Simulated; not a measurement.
# Sr3SnO: the cost of one run

Computed with an electronic-structure code through its Python package. Level of theory: DFT LDA, plane waves, PAW.

## (1) Starting point

Symmetry: Pm-3m, No. 221, cubic system. Conventional cell: a = 5.120 Å, b = 5.120 Å, c = 5.120 Å, α = 90.00°, β = 90.00°, γ = 90.00°. Sr (site symmetry 4/mmm) is surrounded by 2 O at 2.56 Å. Sn (site symmetry m-3m) is surrounded by 12 Sr at 3.62 Å. O (site symmetry m-3m) has 6 Sr at 2.56 Å as nearest neighbours.

The script holds or builds the structure itself.

## (2) Script

Contents of eos_sr3sno.py:

```python
# -*- coding: utf-8 -*-
"""Bulk modulus of Sr3SnO from an E(V) curve."""

import dft as az
import numpy as np
from pymatgen.analysis.eos import EOS

VECTORS = np.array([
    [5.12, 0.0, 0.0],
    [0.0, 5.12, 0.0],
    [0.0, 0.0, 5.12],
])
SITES = [
    ("Sr", (0.0, 0.5, 0.5)),
    ("Sr", (0.5, 0.0, 0.5)),
    ("Sr", (0.5, 0.5, 0.0)),
    ("Sn", (0.0, 0.0, 0.0)),
    ("O", (0.5, 0.5, 0.5)),
]


def on_lattice(cell):
    crystal = az.Crystal(lattice=az.Lattice.of(cell))
    for symbol, position in SITES:
        crystal = crystal.atom(symbol, position)
    return crystal


def main():
    # scale the volume, keep shape and fractions
    volumes, energies = [], []
    for scale in np.linspace(0.92, 1.08, 7):
        cell = VECTORS * scale ** (1 / 3)
        job = (
            on_lattice(cell).calculation()
            .occupations("Fermi-Dirac", width=0.01)  # the run then minimises F = E - TS
            .functional("LDA")
            .mixing("anderson", beta=0.3)
            .scf(algorithm="direct_min")
            .basis(16 * az.Ha)
            .kpoints(5, 5, 5)
        )
        r = job.run(threads=1, pin="off").report
        volumes.append(abs(np.linalg.det(cell)) / len(SITES))
        energies.append(r["free_energy_ev"] / len(SITES))
        print(f"V = {volumes[-1]:8.4f} A^3/atom  F = {energies[-1]:.5f} eV/atom")

    for form in ["birch_murnaghan", "vinet"]:
        fit = EOS(eos_name=form).fit(volumes, energies)
        print(f"{form:18s} V0 {fit.v0:8.4f} A^3/atom  B0 {fit.b0_GPa:7.1f} GPa  B1 {fit.b1:5.2f}")


if __name__ == "__main__":
    main()
```

## (3) The input behind the calls

The engine receives this input (first run):

```yaml
crystal:
  lattice:
    - [4.979654790240543, 0.0, 0.0]
    - [0.0, 4.979654790240543, 0.0]
    - [0.0, 0.0, 4.979654790240543]
  atoms:
    - { symbol: Sr, position: [0.0, 0.5, 0.5] }
    - { symbol: Sr, position: [0.5, 0.0, 0.5] }
    - { symbol: Sr, position: [0.5, 0.5, 0.0] }
    - { symbol: Sn, position: [0.0, 0.0, 0.0] }
    - { symbol: O, position: [0.5, 0.5, 0.5] }
basis:
  ecutwfc: 435.382179935808
kpoints:
  mp_grid:
    grid: [5, 5, 5]
hamiltonian:
  xc: lda
scf:
  algorithm: direct_min
  mixing:
    algorithm: anderson
    beta: 0.3
  occupations:
    method: fermi_dirac
    width: 0.01
```

## (4) The run

Started as:

```
$ python eos_sr3sno.py
```

**Question.** How long does this script take on 1 thread of Arm Neoverse V1, shared host, and how much memory does it need?

About 78 s, with a peak of 0.55 GiB.
